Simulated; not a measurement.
The calculation used DFT PBE, scalar-relativistic, plane waves, PAW. All cells share a 420 eV cutoff and Γ-centred k meshes spaced at most about 0.3 Å⁻¹ (about 0.25 or finer for metals, 2π included). No spin polarisation.

Each guess is relaxed in cell and atoms at zero pressure, on a coarse mesh first where it starts far from rest and then on a converged one. The steps can't lower the symmetry of the start, but it can rise. Energies are static (0 K, no zero-point motion).

Two unrelaxed guesses for NaWSe3:

A.

```xyz
5
Lattice="2.8003 -3.5636 0.0000 2.8003 3.5636 0.0000 0.0000 0.0000 5.9118" Properties=species:S:1:pos:R:3 pbc="T T T"
Na    2.8003    0.0000    2.9559
W     0.0000    0.0000    0.0000
Se    2.8003   -1.1354    0.0000
Se    2.8003    1.1354    0.0000
Se    0.0000    0.0000    2.9559
```

B.

```xyz
5
Lattice="4.9459 0.0000 0.0000 0.0000 4.9459 0.0000 0.0000 0.0000 4.9459" Properties=species:S:1:pos:R:3 pbc="T T T"
Na    0.0000    0.0000    0.0000
W     2.4730    2.4730    2.4730
Se    0.0000    2.4730    2.4730
Se    2.4730    0.0000    2.4730
Se    2.4730    2.4730    0.0000
```

Question: Which guess leads to the lower structure, and by how much?

Answer: B ends lower, by 95 meV/atom. A: Cmmm at 23.6 Å³/atom → Cmmm at 21.3 Å³/atom; B: Pm-3m at 24.2 Å³/atom → Pm-3m (cubic perovskite type) at 25.1 Å³/atom. Counting Se atoms around Na and W (those within 1.25 times the shortest such distance or 1.15 times the sum of covalent radii; a plus sign parts nearer from farther groups; the shortest distance is added where it is long for a bond), the end of A has Na 2+4, W 4+4 and the end of B has Na 12 from 3.5 Å, W 6. End of A. Conventional cell: a = 5.220 Å, b = 8.239 Å, c = 4.950 Å. Around Na lie 2 Se at 2.61 Å, 4 Se at 2.87 Å and 4 W at 3.60 Å; W is surrounded by 2 Se at 2.48 Å, 2 Se at 2.67 Å, 4 Se at 2.99 Å and 4 Na at 3.60 Å; around Se on a site of symmetry m2m lie 1 W at 2.67 Å, 2 Na at 2.87 Å, 3 Se at 2.88–2.90 Å and 2 W at 2.99 Å; 1 more site not described. End of B. Conventional cell: a = 5.005 Å. Around Na lie 12 Se at 3.54 Å; W is surrounded by 6 Se at 2.50 Å; Se has 2 W at 2.50 Å, 4 Na at 3.54 Å and 8 Se at 3.54 Å.

Ends held by symmetry can be saddle points. Neither end is the lowest form computed: that has space group P4mm (No. 99) and lies 42 meV/atom below the better end. Spin–orbit coupling, which can matter for W, is left out. In Pm-3m, Cmmm an odd number of electrons in the primitive cell allows no gap without spin; a larger cell or a magnetic state could open one. A magnetic state wasn't ruled out in cells without spin, among them Pm-3m, Cmmm. Some structure types and database cells were kept out of the candidates from the start, so a known form may be missing.
